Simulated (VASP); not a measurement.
# NC5H5 in VASP: notebook

The runs below take NC5H5 through relaxation of the atoms, single point, with PBE+D3(BJ), PBE, RPBE, RPBE+D3(BJ).

Everything below comes from runs of VASP 6.6.1. Logs are shortened: lines on timing, memory, paths and dates and some standing lists are left out, and cuts for length are marked.

**1. The structure**

The cell holds a molecule in a box, 11 atoms: a = 14.830 Å, b = 15.330 Å, c = 15.830 Å, α = 90.00°, β = 90.00°, γ = 90.00°.

**2. Relaxation of the atoms, PBE+D3(BJ)**

INCAR reads:

```
ALGO     = Normal         # electronic algorithm
EDIFF    = 1E-6           # SCF threshold, eV
EDIFFG   = -0.03          # ionic threshold
ENCUT    = 400            # plane-wave cutoff, eV
GGA      = PE             # functional
IBRION   = 2              # ionic algorithm
ISIF     = 2              # what is computed and relaxed
ISMEAR   = 0              # smearing method
ISYM     = 0            
IVDW     = 12             # dispersion correction
LASPH    = True           # aspherical terms in the spheres
LCHARG   = False          # write CHGCAR
LREAL    = False          # projectors in reciprocal space
LWAVE    = False          # write WAVECAR
NELM     = 80             # most SCF steps
NSW      = 120            # ionic steps
PREC     = Accurate       # precision mode
SIGMA    = 0.01           # smearing width, eV
```

KPOINTS reads:

```
k-points
0
Gamma
  1 1 1
```

POSCAR reads:

```
H5C5N
1.0
   14.8295939816      0.0000000000      0.0000000000
    0.0000000000     15.3295939816      0.0000000000
    0.0000000000      0.0000000000     15.8295939816
N C H
1 5 5
Selective dynamics
Direct
    0.5211232515      0.5059623167      0.5981024820  F F F
    0.5822309778      0.5303204277      0.5420916836  T T T
    0.5674052314      0.5292779632      0.4555871393  T T T
    0.4841730823      0.5012370616      0.4264891399  T T T
    0.4197714218      0.4756093648      0.4848703280  T T T
    0.4418870560      0.4792922378      0.5699305795  T T T
    0.6460550341      0.5516524843      0.5680634764  T T T
    0.6194700819      0.5498005649      0.4122949075  T T T
    0.4697694751      0.4993844366      0.3595795771  T T T
    0.3540986942      0.4533365849      0.4649330776  T T T
    0.3940156939      0.4600048724      0.6180576092  T T T
```

Potentials or basis: VASP PAW PBE potentials, release 64 (N, C, H).

Started as:

```sh
> cat potpaw_PBE.64/N/POTCAR potpaw_PBE.64/C/POTCAR potpaw_PBE.64/H/POTCAR > POTCAR
> mpirun -np 4 vasp_gam > vasp.out
```

OUTCAR:

```text
EDIFF = 1E-6
   EDIFFG = -0.03
   ENCUT = 400
   GGA = PE
   IBRION = 2
   ISIF = 2
   ISMEAR = 0
   ISYM = 0
   IVDW = 12
   LASPH = True
   LREAL = False
   NELM = 80
   NSW = 120
   PREC = Accurate
 IVDW          = 12

 ion  position               nearest neighbor table
   1  0.521  0.506  0.598-   2 1.32   6 1.32
   2  0.582  0.530  0.542-   7 1.08   1 1.32   3 1.39
   3  0.567  0.529  0.456-   8 1.08   4 1.39   2 1.39
   4  0.484  0.501  0.426-   9 1.08   3 1.39   5 1.39
   5  0.420  0.476  0.485-  10 1.08   4 1.39   6 1.39
   6  0.442  0.479  0.570-  11 1.08   1 1.32   5 1.39
   7  0.646  0.552  0.568-   2 1.08
   8  0.619  0.550  0.412-   3 1.08
   9  0.470  0.499  0.360-   4 1.08
  10  0.354  0.453  0.465-   5 1.08
  11  0.394  0.460  0.618-   6 1.08

IMPORTANT INFORMATION: All symmetrisations will be switched off!
NOSYMM: (Re-)initialisation of all symmetry stuff for point group C_1.

----------------------------------------------------------------------------------------

                                     Primitive cell

  volume of cell :    3598.5678

  direct lattice vectors                    reciprocal lattice vectors
    14.829593982  0.000000000  0.000000000     0.067432730  0.000000000  0.000000000
     0.000000000 15.329593982  0.000000000     0.000000000  0.065233300  0.000000000
     0.000000000  0.000000000 15.829593982     0.000000000  0.000000000  0.063172814

  length of vectors
    14.829593982 15.329593982 15.829593982     0.067432730  0.065233300  0.063172814

  position of ions in fractional coordinates (direct lattice)
     0.521123252  0.505962317  0.598102482
     0.582230978  0.530320428  0.542091684
     0.567405231  0.529277963  0.455587139
     0.484173082  0.501237062  0.426489140
     0.419771422  0.475609365  0.484870328
     0.441887056  0.479292238  0.569930580
     0.646055034  0.551652484  0.568063476
     0.619470082  0.549800565  0.412294907
     0.469769475  0.499384437  0.359579577
     0.354098694  0.453336585  0.464933078
     0.394015694  0.460004872  0.618057609

  ion indices of the primitive-cell ions
   primitive index   ion index
                 1           1
                 2           2
                 3           3
                 4           4
                 5           5
                 6           6
                 7           7
                 8           8
                 9           9
                10          10
                11          11

----------------------------------------------------------------------------------------

 KPOINTS: k-points

Automatic generation of k-mesh.
 Grid dimensions read from file:
 generate k-points for:    1    1    1

 Generating k-lattice:

  Cartesian coordinates                     Fractional coordinates (reciprocal lattice)
     0.067432730  0.000000000  0.000000000     1.000000000  0.000000000  0.000000000
     0.000000000  0.065233300  0.000000000     0.000000000  1.000000000  0.000000000
     0.000000000  0.000000000  0.063172814     0.000000000  0.000000000  1.000000000

  Length of vectors
     0.067432730  0.065233300  0.063172814

  Shift w.r.t. Gamma in fractional coordinates (k-lattice)
     0.000000000  0.000000000  0.000000000

 Subroutine IBZKPT returns following result:
 ===========================================

 Found      1 irreducible k-points:

 Following reciprocal coordinates:
            Coordinates               Weight
  0.000000  0.000000  0.000000      1.000000
   k-points           NKPTS =      1   k-points in BZ     NKDIM =      1   number of bands    NBANDS=     24
   number of dos      NEDOS =    301   number of ions     NIONS =     11
   total plane-waves  NPLWV = ******
   dimension x,y,z NGX =    98 NGY =  100 NGZ =  108
   dimension x,y,z NGXF=   196 NGYF=  200 NGZF=  216
   ions per type =               1   5   5
   NGX,Y,Z   is equivalent  to a cutoff of  10.99, 10.84, 11.34 a.u.
   NGXF,Y,Z  is equivalent  to a cutoff of  21.97, 21.69, 22.68 a.u.
 SYSTEM =  unknown system
   PREC   = accura    normal or accurate (medium, high low for compatibility)
   ISTART =      0    job   : 0-new  1-cont  2-samecut
   ICHARG =      2    charge: 1-file 2-atom 10-const
   ISPIN  =      1    spin polarized calculation?
   LNONCOLLINEAR =      F non collinear calculations
   LSORBIT =      F    spin-orbit coupling
   LASPH  =      T    aspherical Exc in radial PAW
   ENCUT  =  400.0 eV  29.40 Ry    5.42 a.u.  24.18 25.00 25.81*2*pi/ulx,y,z
   NELM   =     80;   NELMIN=  2; NELMDL= -5     # of ELM steps
   EDIFF  = 0.1E-05   stopping-criterion for ELM
   LREAL  =      F    real-space projection
   EDIFFG = -.3E-01   stopping-criterion for IOM
   NSW    =    120    number of steps for IOM
   IBRION =      2    ionic relax: 0-MD 1-quasi-New 2-CG
   NFREE  =      1    steps in history (QN), initial steepest desc. (CG)
   ISIF   =      2    stress and relaxation
   ISYM   =      0    0-nonsym 1-usesym 2-fastsym
   POTIM  = 0.5000    time-step for ionic-motion
   TEBEG  =    0.0;   TEEND  =   0.0 temperature during run
   PSTRESS=    0.0 pullay stress
   NELECT =      30.0000    total number of electrons
   NUPDOWN=      -1.0000    fix difference up-down
   EMIN   =  10.00;   EMAX   =-10.00  energy-range for DOS
   EFERMI =   0.00;   METHOD = LEGACY
   ISMEAR =     0;   SIGMA  =   0.01  broadening in eV -4-tet -1-fermi 0-gaus
   EFERMI_NEDOS =   21; number of points for ismear=-14 and -15
   IALGO  =     38    algorithm
   IMIX   =      4    mixing-type and parameters
     AMIX     =   0.40;   BMIX     =  1.00
     AMIX_MAG =   1.60;   BMIX_MAG =  1.00
  volume/ion in A,a.u.               =     327.14      2207.67
  Fermi-wavevector in a.u.,A,eV,Ry     =   0.331950  0.627294  1.499232  0.110190
  Thomas-Fermi vector in A             =   1.228542
   LORBIT       =      0    0 simple, 1 ext, 2 COOP (PROOUT), +10 PAW based schemes
   GGA     = PE    functional components
   LHFCALC =     F    Hartree Fock is set to
   AEXX    =    0.0000 exact exchange contribution
   IVDW    =    12    specifies the selected vdW correction
   LEPSILON=     F    determine dielectric tensor
   LRPA    =     F    only Hartree local field effects (RPA)
 conjugate gradient relaxation of ions
 non-spin polarized calculation
 Gauss-broadening in eV      SIGMA  =   0.01
  energy-cutoff  :      400.00
  volume of cell :     3598.57
 maximum number of plane-waves:     32654
 NGX is ok and might be reduce to    98
   NGX = 49   NGY = 49   NGZ = 51

--------------------------------------- Ionic step        1  -------------------------------------------

 number of electron      30.0000000 magnetization

 Free energy of the ion-electron system (eV)
  ---------------------------------------------------
  ext. energy  EPLUGINS =         0.00000000
  ---------------------------------------------------
  free energy    TOTEN  =       -71.21139277 eV

  energy without entropy =      -71.21139277  energy(sigma->0) =      -71.21139277

------------------------ aborting loop because EDIFF is reached ----------------------------------------

 Edisp (eV)   -0.27144

 E8    (eV) :    -0.0823

  FORCE on cell =-STRESS in cart. coord.  units (eV):
  Direction    XX          YY          ZZ          XY          YZ          ZX
  --------------------------------------------------------------------------------------
  -------------------------------------------------------------------------------------
  Total       2.82545    -0.95500     1.98250     1.61282    -0.24713    -0.22039
  in kB       1.25796    -0.42519     0.88266     0.71807    -0.11003    -0.09812
  external pressure =        0.57 kB  Pullay stress =        0.00 kB
[... 124 lines left out ...]
  FREE ENERGIE OF THE ION-ELECTRON SYSTEM (eV)
  ---------------------------------------------------
  free  energy   TOTEN  =       -71.5065016981 eV

  energy  without entropy=      -71.5065016981  energy(sigma->0) =      -71.50650170

[... ionic steps 4 to 16 ...]

--------------------------------------- Ionic step       17  -------------------------------------------

 number of electron      30.0000000 magnetization

------------------------ aborting loop because EDIFF is reached ----------------------------------------

 Edisp (eV)   -0.27023

 E8    (eV) :    -0.0820
[... 87 lines left out ...]
  energy  without entropy=      -71.5289072434  energy(sigma->0) =      -71.52890724

--------------------------------------- Ionic step       19  -------------------------------------------

 number of electron      30.0000001 magnetization

 Free energy of the ion-electron system (eV)
  ---------------------------------------------------
  ext. energy  EPLUGINS =         0.00000000
  ---------------------------------------------------
  free energy    TOTEN  =       -71.25905509 eV

  energy without entropy =      -71.25905509  energy(sigma->0) =      -71.25905509

 E-fermi :  -5.6701     XC(G=0):  -0.4646

 val. band max:       -5.7917013431   @ k =   0.0000   0.0000   0.0000
 cond. band min:      -1.7602338831   @ k =   0.0000   0.0000   0.0000
 fundamental gap:      4.0314674600
 Fermi energy:        -5.6700878408

 k-point     1 :       0.0000    0.0000    0.0000
  band No.  band energies     occupation
      1     -23.3946      2.00000
      2     -19.8962      2.00000
      3     -18.7773      2.00000
      4     -15.4595      2.00000
      5     -15.4080      2.00000
      6     -12.9116      2.00000
[... 58 lines left out ...]
  FREE ENERGIE OF THE ION-ELECTRON SYSTEM (eV)
  ---------------------------------------------------
  free  energy   TOTEN  =       -71.5292764576 eV

  energy  without entropy=      -71.5292764576  energy(sigma->0) =      -71.52927646

 reached required accuracy - stopping structural energy minimisation
```

Wall time 6.2 min (4 MPI ranks of Intel Xeon Platinum 8488C (Sapphire Rapids), shared host); peak memory 0.68 GiB.

What came out:

```yaml
Free_energy: -71.5293 eV
Energy_gained_by_relaxing: 4.2 meV/atom
Ionic_steps: 19
Gap_between_the_frontier_levels: 4.03 eV
Dispersion_energy_per_atom: -0.025 eV
```

Step by step:
| step | energy change (eV) | largest force (eV/Å) | pressure (GPa) |
| --- | --- | --- | --- |
| 1 | 0.0000 | 1.1239 | 0.06 |
| 2 | -0.0160 | 1.0688 | -0.03 |
| 3 | -0.0237 | 0.5770 | 0.00 |
| 4 | -0.0366 | 0.4394 | -0.06 |
| 5 | -0.0377 | 0.4578 | -0.05 |
| 6 | -0.0392 | 0.5197 | -0.05 |
| 7 | -0.0393 | 0.5051 | -0.05 |
| 8 | -0.0403 | 0.5091 | -0.06 |
| 9 | -0.0405 | 0.5104 | -0.06 |
| 10 | -0.0412 | 0.4676 | -0.06 |
| 11 | -0.0424 | 0.3406 | -0.06 |
| 12 | -0.0426 | 0.2877 | -0.06 |
| 13 | -0.0434 | 0.2371 | -0.06 |
| 14 | -0.0448 | 0.1772 | -0.06 |
| 15 | -0.0449 | 0.2003 | -0.06 |
| 16 | -0.0455 | 0.1128 | -0.06 |
| 17 | -0.0456 | 0.1592 | -0.06 |
| 18 | -0.0461 | 0.1052 | -0.06 |
| 19 | -0.0464 | 0.0098 | -0.06 |

Final structure:
```cif
data_structure
_symmetry_space_group_name_H-M 'P 1'
_symmetry_Int_Tables_number 1
_cell_length_a 14.8296
_cell_length_b 15.3296
_cell_length_c 15.8296
_cell_angle_alpha 90.000
_cell_angle_beta 90.000
_cell_angle_gamma 90.000
_cell_volume 3598.57
loop_
_atom_site_label
_atom_site_type_symbol
_atom_site_fract_x
_atom_site_fract_y
_atom_site_fract_z
_atom_site_occupancy
N1 N 0.52112 0.50596 0.59810 1
C1 C 0.58268 0.53054 0.54063 1
C2 C 0.56742 0.52937 0.45358 1
C3 C 0.48368 0.50116 0.42418 1
C4 C 0.41894 0.47541 0.48303 1
C5 C 0.44087 0.47900 0.56875 1
H1 H 0.64767 0.55233 0.56569 1
H2 H 0.62020 0.55019 0.40999 1
H3 H 0.46915 0.49930 0.35661 1
H4 H 0.35248 0.45285 0.46310 1
H5 H 0.39155 0.45922 0.61649 1
```

Levels at points of the mesh, in eV from the valence-band top:
| k point | band 13 | band 14 | band 15 | band 16 | band 17 | band 18 |
| --- | --- | --- | --- | --- | --- | --- |
| (0.00, 0.00, 0.00) | -1.38 | -0.78 | 0.00 | 4.03 | 4.39 | 5.32 |

Caveat: the cutoff is under 1.25 times the usual one of these potentials, so pressure, stress and relaxed cells hold a basis-set (Pulay) error.

**3. Single point, PBE**

INCAR reads:

```
SYSTEM = H5C5N
ALGO = Normal
EDIFF = 1E-6
ENCUT = 400
GGA = PE
ISIF = 2
ISMEAR = 0
ISYM = 0
LASPH = .True.
LCHARG = .False.
LREAL = .False.
LWAVE = .False.
NBANDS = 26
NELM = 80
PREC = Accurate
SIGMA = 0.01
```

KPOINTS reads:

```
k-points
0
Gamma
  1 1 1
  0 0 0
```

POSCAR reads:

```
H5C5N                                   
1.0
   14.8295939816      0.0000000000      0.0000000000
    0.0000000000     15.3295939816      0.0000000000
    0.0000000000      0.0000000000     15.8295939816
  N               C               H             
     1     5     5
Selective dynamics
Direct
     0.5211232515000006    0.5059623166999998    0.5981024820000016   F   F   F
     0.5826762672863038    0.5305354127406877    0.5406259195434798   T   T   T
     0.5674178962465415    0.5293665075471968    0.4535790662562559   T   T   T
     0.4836830619776660    0.5011649375153000    0.4241796611872329   T   T   T
     0.4189446446393069    0.4754081644838401    0.4830261582986539   T   T   T
     0.4408744422640657    0.4790021356741958    0.5687496395825312   T   T   T
     0.6476666790734108    0.5523322264731469    0.5656941968893684   T   T   T
     0.6202030939793790    0.5501855691805279    0.4099887428955323   T   T   T
     0.4691468221180651    0.4993003279541270    0.3566124593466721   T   T   T
     0.3524769536863286    0.4528457946014315    0.4630958038094391   T   T   T
     0.3915550212235536    0.4592168975484765    0.6164889781319320   T   T   T
```

Potentials or basis: VASP PAW PBE potentials, release 64 (N, C, H).

Started as:

```sh
> cat potpaw_PBE.64/N/POTCAR potpaw_PBE.64/C/POTCAR potpaw_PBE.64/H/POTCAR > POTCAR
> mpirun -np 4 vasp_gam > vasp.out
```

Run time: 50 s. Hardware: 4 MPI ranks of Intel Xeon Platinum 8488C (Sapphire Rapids), shared host; peak memory 0.65 GiB.

The run converged. Its results:

```
Free energy                     : -71.2591 eV
Largest force                   : 0.020 eV/Å
Gap between the frontier levels : 4.03 eV
```

Forces on the atoms (eV/Å):
```
N    0.003  0.000  0.019
C   -0.001  0.000  0.005
C    0.001  0.001 -0.012
C    0.001  0.001 -0.004
C   -0.008 -0.003 -0.010
C    0.004  0.001  0.005
H    0.003  0.000  0.009
H    0.006  0.002 -0.006
H   -0.003 -0.001 -0.013
H   -0.008 -0.003 -0.003
H    0.001  0.000  0.009
```

Levels at points of the mesh, in eV from the valence-band top:
| k point | band 12 | band 13 | band 14 | band 15 | band 16 | band 17 | band 18 | band 19 |
| --- | --- | --- | --- | --- | --- | --- | --- | --- |
| (0.00, 0.00, 0.00) | -2.87 | -1.38 | -0.78 | 0.00 | 4.03 | 4.39 | 5.32 | 5.91 |

Caveat: the cutoff is under 1.25 times the usual one of these potentials, so pressure, stress and relaxed cells hold a basis-set (Pulay) error.

[end of part 1 of 2]
